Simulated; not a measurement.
# Run, LiVSe₂

Input file of the program:

```yaml
crystal:
  lattice:
    - [3.593424, 0.0, 0.0]
    - [-1.796712, 3.112001, 0.0]
    - [0.0, 0.0, 6.5251]
  atoms:
    - { symbol: Se, position: [0.3333, 0.6667, 0.235] }
    - { symbol: Se, position: [0.6667, 0.3333, 0.765] }
    - { symbol: Li, position: [0.0, 0.0, 0.5] }
    - { symbol: V, position: [0.0, 0.0, 0.0], spin: 1.87 }
kpoints:
  mp_grid: { grid: [4, 4, 2], shift: [0, 0, 0] }
magnetization:
  spin_polarized: true
scf:
  occupations: { method: fermi_dirac }
hamiltonian:
  pseudopotentials: { kind: paw }
  xc: hse06
basis:
  ecutwfc: 420
  fft_grid_basis: typed
output:
  forces: true
  stress: true
  eigenvalues: true
  bader: true
  populations: true
  elf: true
  write_potential: true
  volumetric_format: npy
  dos:
    e_range: [-12, 8]
    de: 0.05
    projected: { site_lists: { Li: [Li], Se: [Se], V: [V] } }
  write_density: true
```

Command:

```sh
dft run input.yaml --threads 2 --pin off --max-ram 5120MiB --backend cpu --events-out ev --progress --plain --runs-dir out
```

V4 up.

Output (shortened):

```
Warning: crystal.lattice misses the space group found at crystal.symmetry.tolerance 1.0e-5 in a digit that the deck types, which is why this is a warning: making the lattice exact moves one of its numbers by a whole unit of that number's last typed decimal, or more. The operation that it misses by the most changes a squared length by the fraction 2.52e-6.
Warning: output.stress: scf.convergence.dr2_threshold = 1e-7 eV (the SCF's general default) is looser than the 4e-10 eV advised for a printed stress (1e-10 eV for each atom of the cell: 4).
Warning: output.stress: scf.exx.energy_threshold = 1e-6 eV is looser than the 4e-8 eV advised for a stress under a hybrid functional (1e-8 eV for each atom of the cell: 4). Every SCF of the exchange loop can meet its threshold on dr2 while the loop round them stops early: no threshold on dr2 bounds what that leaves in the stress. Set scf.exx.energy_threshold to 4e-8 eV or tighter.
Pseudopotentials: kind: paw
Pseudopotential: Se, paw, valence charge 16, recommended cutoff 420 eV (normal), Se.paw
Pseudopotential: Li, paw, valence charge 3, recommended cutoff 420 eV (normal), Li.paw
Pseudopotential: V, paw, valence charge 13, recommended cutoff 420 eV (normal), V.paw
Functional definition: HSE06
  exchange = pbe_x - a*pbe_x_sr(omega) + a*exact_x_sr(omega)
  correlation = pbe_c
Crystal: 4 atoms, lattice volume = 72.968 Å³
Basis set: ecut = 420 eV, 1389 PW (Γ), exchange–correlation on 50×50×90 points (8 copies of the dense FFT grid, shifted against one another)
Bands: 30, of which v1, the nominal top of the filled ones, is band 24 counted from 1 (23 counted from 0)
Symmetry: 4 space group operations
Space group: C2/m (ITA 12), of the structure as read, at distance tolerance 4.2e-5 Å
Magnetic group: BNS 12.58 (UNI 65), of the structure as read, at distance tolerance 4.2e-5 Å
k-points: 14 of 32
Initial density: superposition of atomic densities (chi_scale 0.1, normalization cell, long waves kept (reshape's long-wave potential 0.02 eV rms))
Starting moments: Σ|m| = 1.87 μB on 1 of 4 sites
SCF iter   1: F=—  Δρ=8.44e-2  dr2=2.31e1  dr2_m=2.33e-1  M=2.015 μB ∫|m|=2.543 μB
SCF iter   2: F=—  Δρ=3.22e-2  dr2=9.19e-1  dr2_m=1.35e-1  M=1.804 μB ∫|m|=2.092 μB  defer=10
SCF iter   3: F=—  Δρ=1.35e-2  dr2=2.07e-1  dr2_m=2.25e-2  M=1.879 μB ∫|m|=2.227 μB  defer=3
SCF iter   4: F=—  Δρ=2.57e-2  dr2=1.04e0  dr2_m=6.99e-2  M=2.057 μB ∫|m|=2.542 μB  defer=4
SCF iter   5: F=—  Δρ=9.99e-3  dr2=8.90e-2  dr2_m=2.30e-2  M=1.972 μB ∫|m|=2.343 μB
SCF iter   6: F=—  Δρ=1.06e-2  dr2=1.16e-1  dr2_m=1.85e-2  M=1.963 μB ∫|m|=2.312 μB
SCF iter   7: F=—  Δρ=3.38e-3  dr2=3.66e-2  dr2_m=2.96e-4  M=1.988 μB ∫|m|=2.401 μB
SCF iter   8: F=—  Δρ=1.76e-3  dr2=9.16e-4  dr2_m=1.48e-3  M=1.981 μB ∫|m|=2.368 μB
SCF iter   9: F=—  Δρ=1.25e-3  dr2=7.48e-4  dr2_m=6.13e-4  M=1.982 μB ∫|m|=2.364 μB
SCF iter  10: F=—  Δρ=4.16e-4  dr2=8.81e-5  dr2_m=5.04e-5  M=1.982 μB ∫|m|=2.350 μB
…
SCF iter  10: F=—  Δρ=1.38e-6  dr2=3.18e-9  dr2_m=2.86e-10  M=2.001 μB ∫|m|=2.256 μB
SCF iter  11: F=—  Δρ=5.39e-7  dr2=3.21e-10  dr2_m=5.05e-11  M=2.001 μB ∫|m|=2.256 μB
SCF iter  12: F=-14061.6365 eV  Δρ=1.68e-7  dr2=2.83e-11  dr2_m=4.40e-12  M=2.001 μB ∫|m|=2.256 μB (applied; sched 1.00e-12)
hybrid outer 3: dexx = +1.271e-5 eV, tail = 3.97e-7 eV, Δε = 5.47e-3 eV (about 3.52e-3 eV left of the loop's levels), ΔF = 6.74e-4 eV/Å (tail 6.72e-4)
SCF iter   1: F=—  Δρ=1.88e-6  dr2=1.43e-9  dr2_m=6.18e-10  M=2.001 μB ∫|m|=2.256 μB
SCF iter   2: F=—  Δρ=1.85e-6  dr2=8.24e-10  dr2_m=6.15e-10  M=2.001 μB ∫|m|=2.256 μB
SCF iter   3: F=—  Δρ=8.16e-7  dr2=1.23e-10  dr2_m=1.53e-10  M=2.001 μB ∫|m|=2.256 μB
SCF iter   4: F=—  Δρ=4.95e-7  dr2=8.63e-10  dr2_m=2.97e-11  M=2.001 μB ∫|m|=2.256 μB
SCF iter   5: F=-14061.6365 eV  Δρ=2.02e-7  dr2=4.17e-11  dr2_m=8.85e-12  M=2.001 μB ∫|m|=2.256 μB
hybrid outer 4: dexx = +7.561e-9 eV, tail = 2.25e-9 eV, Δε = 2.27e-4 eV (about 3.18e-4 eV left of the loop's levels), ΔF = 5.76e-5 eV/Å (tail 1.20e-4)
Magnetization: 2.0015 μB (25.0007 up, 22.9993 down)
Absolute magnetization: 2.2498 μB (∫|ρ↑−ρ↓|, with the PAW one-centre terms)
Spin contamination: 0.0329 ħ² per cell (⟨S²⟩ above its minimum at these occupations)
Per-site moments (μB) at R_I (Å): [(-0.0431, 1.0641), (-0.0431, 1.0641), (-0.0002, 1.1140), (1.8545, 1.0641)]
Free energy (F): -14061.6365 eV
Frozen-core exchange: fock
Harris-Foulkes:  -14061.6365 eV  (|F-HF|=2.91e-11)
Internal energy: -14061.6344 eV  (E = F + TS)
E sigma→0 (E₀):  -14061.6355 eV
Entropy (-TS):   -0.0021 eV (-0.516 meV/atom)
Fermi energy:    9.3938 eV
--- Per-component energies (eV) ---
  E_band       = -1172.1702
  E_kinetic    = 594.6145
  E_local      = -6442.2680  (includes V_loc(G=0)·N_el)
  E_nonlocal   = -1271.3216
  E_hartree    = 3116.0031
  E_xc         = -281.6120
  E_vxc        = -301.0063  (∫ρ·V_xc dr)
  E_exx        = -196.1924  (= α·E_x^exact, valence–valence)
  E_paw        = -4828.8170  (= ΣΔE_a)
  E_vpaw       = 408.1910  (= ΣTr[D̂ρ^β])
  E_aug_tail   = -0.0011  (compensation charges beyond the density's cutoff)
  E_ewald      = -4749.7174
  E_core_change = -2.3226  (= ΣΔE_core)
  E_smearing   = -0.0021  (= −TS)
--- Forces (eV/Å), atoms counted from 1 ---
  atom   1  Se     0.0011    -0.0006    -0.3599
  atom   2  Se    -0.0011     0.0006     0.3599
  atom   3  Li     0.0000     0.0000     0.0000
  atom   4  V      0.0000     0.0000     0.0000
--- Stress (GPa, compression-positive) ---
        3.8010      -0.0016       0.0046
       -0.0016       3.7992      -0.0027
        0.0046      -0.0027      -3.7654
  P = ⅓ Tr σ = 1.2783 GPa (12.783 kbar)
--- Löwdin populations: 4 sites ---
  site symbol       q [e]    m [muB]
     0     Se     16.7195    -0.0753
     1     Se     16.7195    -0.0753
     2     Li      2.3484    -0.0011
     3      V     12.0165     2.1314
  spilling = 0.0041 (of n_electrons = 48.0000)
--- Bader charges: 4 sites ---
  site symbol  charge [e]  shift [e]    m [muB]
     0     Se     -1.1855     0.0001     0.0100
     1     Se     -1.1854     0.0001     0.0100
     2     Li      0.8874     0.0006     0.0000
     3      V      1.4835     0.0008     1.9814
```

Origin: a known structure type with other elements, at an estimated volume, so it need not be a known compound. Caveats: the exchange threshold is loose for a stress; the SCF threshold is loose for a stress; hybrid functional on a coarse k mesh.

Run time, from the program's own first density: 2.1 min on 2 threads of Intel(R) Xeon(R) Platinum 8259CL CPU @ 2.50GHz (Skylake/Cascade Lake), with other jobs on the host, peak memory 1.2 GiB.
